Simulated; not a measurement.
Theory: DFT PBE, scalar-relativistic, plane waves, PAW. All cells share a 420 eV cutoff and Γ-centred k meshes spaced at most about 0.3 Å⁻¹ (about 0.25 or finer for metals, 2π included). No spin polarisation.

Each guess is relaxed in cell and atoms at zero pressure, on a coarse mesh first where it starts far from rest and then on a converged one. The steps can't lower the symmetry of the start, but it can rise. Energies are static (0 K, no zero-point motion).

Two unrelaxed guesses for HfSi5:

A.

```
CELL_PARAMETERS angstrom
6.42344 0.00000 0.00000
-3.21172 5.56286 0.00000
0.00000 0.00000 5.57645
ATOMIC_POSITIONS crystal
Hf 0.00000 0.00000 0.25000
Hf 0.00000 0.00000 0.75000
Si 0.56958 0.13916 0.25000
Si 0.86084 0.43042 0.25000
Si 0.56958 0.43042 0.25000
Si 0.43042 0.86084 0.75000
Si 0.13916 0.56958 0.75000
Si 0.43042 0.56958 0.75000
Si 0.33333 0.66667 0.08586
Si 0.66667 0.33333 0.58586
Si 0.66667 0.33333 0.91414
Si 0.33333 0.66667 0.41414
```

B.

```
CELL_PARAMETERS angstrom
5.15968 0.00000 0.00000
-2.57984 4.46841 0.00000
0.00000 0.00000 4.30150
ATOMIC_POSITIONS crystal
Hf 0.00000 0.00000 0.00000
Si 0.50000 0.00000 0.50000
Si 0.50000 0.50000 0.50000
Si 0.00000 0.50000 0.50000
Si 0.33333 0.66667 0.00000
Si 0.66667 0.33333 0.00000
```

Task: Where do they end, and which end is lower?

Result: B ends lower, by 162 meV/atom. A: P6_3/mmc at 16.6 Å³/atom → P6/mmm at 17.6 Å³/atom; B: P6/mmm at 16.5 Å³/atom → P6/mmm (CaCu5 type) at 15.5 Å³/atom. Counting Si atoms around Hf (those within 1.25 times the shortest such distance or 1.15 times the sum of covalent radii; a plus sign parts nearer from farther groups), the end of A has Hf 6 and the end of B has Hf 6+12. The end of B holds Si–Si bonds in all directions (shortest 2.51 Å); in the end of A the shortest Si–Si distance is 2.59 Å, near bonding range too. End of A. Conventional cell: a = 5.445 Å, c = 4.110 Å. Hf is surrounded by 6 Si at 2.72 Å; Si on a site of symmetry mmm is surrounded by 8 Si at 2.59–2.72 Å and 2 Hf at 2.72 Å; around Si on a site of symmetry -6m2 lie 6 Si at 2.59 Å. End of B. Conventional cell: a = 5.012 Å, c = 4.285 Å. Around Hf lie 6 Si at 2.89 Å and 12 Si at 3.30 Å; around Si on a site of symmetry mmm lie 8 Si at 2.51–2.59 Å and 4 Hf at 3.30 Å; Si on a site of symmetry -6m2 has 6 Si at 2.59 Å, 3 Si at 2.89 Å and 3 Hf at 2.89 Å.

Ends held by symmetry can be saddle points. Neither end is the lowest form computed: that has space group P-6m2 (No. 187) and lies 204 meV/atom below the better end. Even the lowest of the cells shown lies +0.30 eV/atom against the elements. These runs have no spin–orbit coupling, which can matter for Hf. Some types were kept out of the candidates beforehand, so the set may lack a known form.
